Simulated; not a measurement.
# Cu2Se: a single-point run

Wanted: a converged single-point run for Cu2Se, and a check of what comes out. The structure is shown as the input types it. The cell is built on a prototype (antifluorite) and needn't be the phase found in nature.

Method: density functional or hybrid calculation with the settings of its input, plane waves (as first typed).

5 further runs of the same task are left out: 1 for a known fault of the program, 4 that didn't finish.

## Step 1: The system as given

It takes space group Fm-3m (No. 225, cubic). Conventional cell: a = 5.775 Å, b = 5.775 Å, c = 5.775 Å, α = 90.00°, β = 90.00°, γ = 90.00°. Se (site symmetry m-3m) is surrounded by 8 Cu at 2.50 Å. Cu (site symmetry -43m) is surrounded by 4 Se at 2.50 Å.

Structure file:

```
CELL_PARAMETERS angstrom
0.00000 2.88748 2.88748
2.88748 0.00000 2.88748
2.88748 2.88748 0.00000
ATOMIC_POSITIONS crystal
Se 0.00000 0.00000 0.00000
Cu 0.25000 0.25000 0.25000
Cu 0.75000 0.75000 0.75000
```

## Step 2: The run

input.yaml reads:

```yaml
crystal:
  lattice:
    - [0.0, 2.8874848627, 2.8874848627]
    - [2.8874848627, 0.0, 2.8874848627]
    - [2.8874848627, 2.8874848627, 0.0]
  atoms:
    - { symbol: Se, position: [0.0, 0.0, 0.0] }
    - { symbol: Cu, position: [0.25, 0.25, 0.25] }
    - { symbol: Cu, position: [0.75, 0.75, 0.75] }
kpoints:
  mp_grid: { grid: [4, 4, 4] }
hamiltonian:
  xc: hse06
scf:
  occupations: { method: fermi_dirac, width: 0.02 }
  n_extra_bands: 4
  max_iter: 84
output:
  forces: true
  stress: true
  eigenvalues: true
basis:
  ecutrho_ratio: 2
```

The run is started by

```
dft run input.yaml --threads 4 --pin off --max-ram 3686MiB --backend cpu --events-out ev --progress --plain --runs-dir out
```

**Question.** How will this run end, and is anything wrong with its input?

The program finished normally, with warnings (cutoff below recommended, filled band counts differ across k points, stress exchange threshold loose). Its log warns: «basis.ecutrho_ratio = 2 (ecutrho = 840 eV) is below the records' recommended 1680 eV»

Look at the input: basis.ecutrho_ratio is 2. The density cutoff must be at least four times the energy cutoff of the waves.

To check: delete basis.ecutrho_ratio (the default then holds).

Of two timed runs behind this (inputs of 3 atoms), the shorter took 45 s of wall time and the longer 56 s, on 4 threads (processor not recorded). For example: HSE06 single point, 56 s. The program was a development build.
